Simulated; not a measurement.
The elements of this relaxed trial crystal are hidden behind letters.

```
lattice vectors (Å)
   4.8125    0.0000    0.0000
   0.0000    4.8125    0.0000
   0.0000    0.0000    3.2644
fractional positions
X 0.0000 0.5000 0.5000
X 0.5000 0.0000 0.5000
Z 0.0000 0.0000 0.5000
Z 0.2466 0.2466 0.0000
Z 0.7534 0.2466 0.0000
Z 0.7534 0.7534 0.0000
Z 0.2466 0.7534 0.0000
Q 0.0000 0.0000 0.0000
```

The calculation used an electronic-structure code, DFT PBE, scalar-relativistic, plane waves, PAW. Settings of the last relaxation (8-atom cell): 420 eV, 8×8×12 k points, Gaussian smearing of 0.10 eV, no spin polarisation.

```
Space group                               : P4/mmm (No. 123)
Conventional cell                         : a = 4.812 Å, c = 3.264 Å
Volume per atom                           : 9.45 Å³
Density                                   : 4.64 g/cm³
Formation energy                          : −0.30 eV/atom
Gap on the 8×8×12 mesh of the 8-atom cell : 0 eV (the bands overlap slightly)
```

Energies are uncorrected and count from the elements' standard states at the same level.

Problem. X is an s-block element of period 2, Z is an s-block element of period 1 and Q is a d-block element of period 6. Which elements are they?

Solution. X = Li, Z = H, Q = Ir, so the formula is Li2H5Ir. Density times volume gives a mean mass of 4.64 × 9.45/1.6605 = 26.4 u per atom, and this set has 26.4 u. Among the elements that the hints allow, noble gases aside, only these give it. Li has 10 H at 2.36–2.41 Å and 4 Ir at 2.91 Å; around H on a site of symmetry 4/mmm lie 2 Ir at 1.63 Å, 8 H at 2.34 Å and 4 Li at 2.41 Å; Ir is surrounded by 6 H at 1.63–1.68 Å and 8 Li at 2.91 Å; 1 more site not described.

Spin–orbit coupling, which can matter for Ir, is left out. The zero gap may come from the functional, which often closes small gaps, or the cell may be a true semimetal. Symmetry constrained the relaxation, so the result can be a saddle point.

Wall time of the runs with 8 atoms in the input, where recorded: PBE single point (2 runs), 0.92 to 2.9 s each; PBE cell relaxation, 6.9 s. They ran on 4 threads of Arm Neoverse V1. Launch command: `dft run input.yaml --threads 4 --pin off --max-ram 8192MiB --backend cpu --events-out ev --progress --plain --runs-dir out`. The times give a sense of scale, and aren't a controlled comparison. The hosts were shared, so the times are rough. The program was a development build.
